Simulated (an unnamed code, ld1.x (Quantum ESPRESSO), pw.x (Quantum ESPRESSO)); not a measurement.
## From atom to crystal: TM potential for Sr (Z = 38)

```
Element                 : Sr
Generator               : ld1.x (Quantum ESPRESSO) 7.5
Type                    : norm-conserving Troullier–Martins (Kleinman–Bylander form)
Functional              : PBE
Relativity              : scalar-relativistic
Frozen core             : [Kr]
Valence charge          : 2
Reference configuration : 4d0 5s1 5p1
Partial waves           : 5s (bound): rc 3.90 bohr; 5p (bound): rc 3.25 bohr; 4d (bound, empty): rc 3.10 bohr
Local potential         : all-electron potential smoothed inside 3.55 bohr (lloc = -2)
Core correction         : none
```

Atomic tests: cutoffs needed: 6 Ry and 10 Ry (the cutoffs (Ry, on a coarse ladder) from which the occupation-weighted sum of valence levels, in a spherical-Bessel basis at the reference potential, stays within 10 and 1 mRy of its value at 400 Ry) The cutoffs count occupied waves only; the empty 4d level needs 15 Ry at the loose tolerance.; ghost test: no extra level below or beside the all-electron valence levels (s, p, d, f tested) (spherical-Bessel basis up to 400 Ry, 20 bohr box); largest excitation error: +465 meV (all-electron minus pseudo) for 4d1 5s0 5p0, out of 7 test configurations.

Crystal test: fcc Sr in pw.x 7.5, no spin, 10³ k-points, Fermi–Dirac smearing 0.01 Ry, cutoffs 35/140 Ry. The reference is all-electron LAPW (unnamed code) with the same functional, mesh and smearing; V0 and B0 come from Birch–Murnaghan fits to the pressures at five volumes. Errors are pseudo minus all-electron; Δ is the rms difference of the E(V) curves that follow from these fits, minima aligned, over ±6 % about the mean V0. Mesh and smearing are coarse, so the numbers serve the comparison and aren't converged zero-temperature values; the lattice is a test structure that the element need not adopt.

All-electron: a0 = 6.043 Å (V0 = 55.17 Å³/atom), B0 = 11.8 GPa.

How far does the potential miss the all-electron equation of state?

mean pressure error (GPa): -0.66. The pressure does not cross zero within the volumes sampled, so no fit is given. This is a poor potential for the solid. The logarithmic derivative shows an extra or strongly shifted pseudo pole above the reference energy (s near 1.61 Ry).

```json
{"V (Å³/atom)": "52.388", "P all-electron (GPa)": "0.67", "P pseudo (GPa)": "-0.15"}
{"V (Å³/atom)": "53.766", "P all-electron (GPa)": "0.32", "P pseudo (GPa)": "-0.41"}
{"V (Å³/atom)": "55.145", "P all-electron (GPa)": "0.01", "P pseudo (GPa)": "-0.64"}
{"V (Å³/atom)": "56.524", "P all-electron (GPa)": "-0.28", "P pseudo (GPa)": "-0.85"}
{"V (Å³/atom)": "57.902", "P all-electron (GPa)": "-0.53", "P pseudo (GPa)": "-1.04"}
```

At the middle volume, how do free energy and pressure move when the wave cutoff is lowered (ecutrho kept at four times it)?

| cutoff (Ry) | shift of F (meV/atom) | shift of P (GPa) |
| --- | --- | --- |
| 16 | +7.7 | -0.11 |
| 21 | +0.8 | +0.00 |
| 28 | +0.2 | +0.00 |

The run at the middle volume (47 k-points, 8 iterations) took about 3.7 s on one core of a shared host (Neoverse-V2, 96 threads, 742 GiB, load 24).
